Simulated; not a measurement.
Sr, simple cubic: geometry optimisation

Theory: DFT, RPBE, plane waves (420 eV) with PAW, scalar-relativistic. The PAW files were generated under PBE, with cores re-solved for the functional.

k-point mesh 8×8×8, Fermi-Dirac smearing 0.1 eV, no spin polarisation. Cell and atoms relax.

Starting structure:

```
Sr
1.0
     3.93273    0.00000    0.00000
     0.00000    3.93273    0.00000
     0.00000    0.00000    3.93273
Sr
1
Direct
  0.00000 0.00000 0.00000
```

The pressure at the start is 0.2 GPa. By how much does the volume change?

From 60.82 to 62.45 Å³ per atom, 2.7 %. The final cell has a = 3.967 Å.

How much energy does the relaxation gain?

1.0 meV per atom.

Cost: the RPBE relaxation behind this needed 1.9 s of wall time on 2 threads (processor not recorded). The program was a development build.
